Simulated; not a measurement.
All numbers below come from DFT PBE, scalar-relativistic, plane waves, PAW. Cutoff 420 eV, Γ-centred meshes of about 0.25 Å⁻¹ or finer for metals and 0.3 Å⁻¹ for insulators (2π included), Gaussian smearing. No spin polarisation.

Temperature and zero-point effects are left out.

Two relaxed structures of HfSi2B4:

1.

```
Hf Si B
1.0
     3.04096    0.00000    0.00000
    -1.52048    2.63355    0.00000
     0.00000    0.00000    9.71778
Hf Si B
1 2 4
Direct
  0.00000 0.00000 0.00000
  0.00000 0.00000 0.63271
  0.00000 0.00000 0.36729
  0.66667 0.33333 0.18619
  0.33333 0.66667 0.18619
  0.33333 0.66667 0.81381
  0.66667 0.33333 0.81381
```

2.

```
Hf Si B
1.0
     3.17973    0.00000    0.00000
     0.00000    4.60242    0.00000
     0.00000    0.00000    5.26714
Hf Si B
1 2 4
Cartesian
  1.5899 0.0000 0.0000
  1.5899 2.3012 3.9555
  1.5899 2.3012 1.3116
  0.0000 3.7209 3.5154
  0.0000 3.7209 1.7518
  0.0000 0.8816 1.7518
  0.0000 0.8816 3.5154
```

Question: Which form is favoured at zero pressure, and by what margin per atom?

Answer: Cell 1 is lower, by 41 meV/atom. Cell 1 has space group P6/mmm (No. 191), 11.1 Å³/atom and no gap on its mesh; cell 2 has space group Pmmm (No. 47), 11.0 Å³/atom and no gap. Counting B or Si atoms around Hf (for each partner element, those within 1.25 times its shortest distance or 1.15 times the sum of covalent radii, where it is the nearest in units of that sum or under 1.3; a plus sign parts groups by distance over the sum of covalent radii), cell 1 has Hf 12+2 and cell 2 has Hf 12. Cell 1 holds B–B nets (shortest 1.76 Å); cell 2 holds B–B units of three or more atoms (shortest 1.76 Å). Even the lower one lies +0.04 eV/atom against the reference forms of the elements (uncorrected), so neither is stable at this level. Both come from trial cells of a structure search.

These runs have no spin–orbit coupling, which can matter for Hf. Cell 1 has imaginary phonons (to 189i cm⁻¹), so it is a saddle point at this level. With atoms moved at random, cell 2 (by 42 meV/atom) fell into a lower structure.

Wall-clock times, where recorded: PBE cell relaxation (2 runs, 7 atoms), 37 s to 1.8 min each on one thread; PBE phonon run, 8.3 min on 3 threads. They ran on Intel Xeon Platinum 8259CL (Skylake/Cascade Lake). Launch command of the longest: `dft run input.yaml --threads 3 --pin off --max-ram 7680MiB --backend cpu --events-out ev --progress --plain --runs-dir out`. Each time covers all that its run computed. The hosts were shared, so the times are rough. The program was a development build.
